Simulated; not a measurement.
# Na3AsS4: the cost of one run

Program: an electronic-structure code. Level of theory: reference: DFT PBE, plane waves, PAW, scalar-relativistic, no spin polarisation. These are calculated values, not measurements.

### Step 1. The structure to begin with

Symmetry: I-43m, No. 217, cubic system. Conventional cell: a = 7.258 Å, b = 7.258 Å, c = 7.258 Å, α = 90.00°, β = 90.00°, γ = 90.00°. As (site symmetry -43m) is surrounded by 4 S at 2.39 Å. S (site symmetry 3m) has 1 As at 2.39 Å and 3 Na at 2.98 Å as nearest neighbours. Na (site symmetry -42m) has 4 S at 2.98 Å as nearest neighbours.

Structure file:

```xyz
8
Lattice="-3.6288 3.6288 3.6288 3.6288 -3.6288 3.6288 3.6288 3.6288 -3.6288" Properties=species:S:1:pos:R:3 pbc="T T T"
As    0.0000    0.0000    0.0000
S     1.3804    1.3804    1.3804
S    -2.2484    2.2484    2.2484
S     2.2484    2.2484   -2.2484
S     2.2484   -2.2484    2.2484
Na    3.6288    0.0000    0.0000
Na    0.0000    3.6288    0.0000
Na    0.0000    0.0000    3.6288
```

### Step 2. The reference run

File input.yaml:

```yaml
crystal:
  lattice:
    - [-3.628778, 3.628778, 3.628778]
    - [3.628778, -3.628778, 3.628778]
    - [3.628778, 3.628778, -3.628778]
  atoms:
    - { symbol: As, position: [0.0, 0.0, 0.0] }
    - { symbol: S, position: [0.3804, 0.3804, 0.3804] }
    - { symbol: S, position: [0.6196, 0.0, 0.0] }
    - { symbol: S, position: [0.0, 0.0, 0.6196] }
    - { symbol: S, position: [0.0, 0.6196, 0.0] }
    - { symbol: Na, position: [0.0, 0.5, 0.5] }
    - { symbol: Na, position: [0.5, 0.0, 0.5] }
    - { symbol: Na, position: [0.5, 0.5, 0.0] }
  symmetry: { tolerance: 0.0003 }
kpoints:
  mp_grid: { grid: [4, 4, 4], shift: [0, 0, 0] }
magnetization:
  spin_polarized: false
scf:
  occupations: { method: fermi_dirac, width: 0.0985 }
hamiltonian:
  pseudopotentials: { kind: paw }
  xc: pbe
basis:
  ecutwfc: 420
output:
  forces: true
  stress: true
  eigenvalues: true
```

Started as:

```sh
$ dft run input.yaml --threads 1 --pin off --max-ram 2560MiB --backend cpu --events-out ev --progress --plain --runs-dir out
```

Q: Estimate wall time and peak memory on 1 thread of AMD EPYC 7R43 (Zen 3), shared host.

About 6.2 s, with a peak of 0.47 GiB.
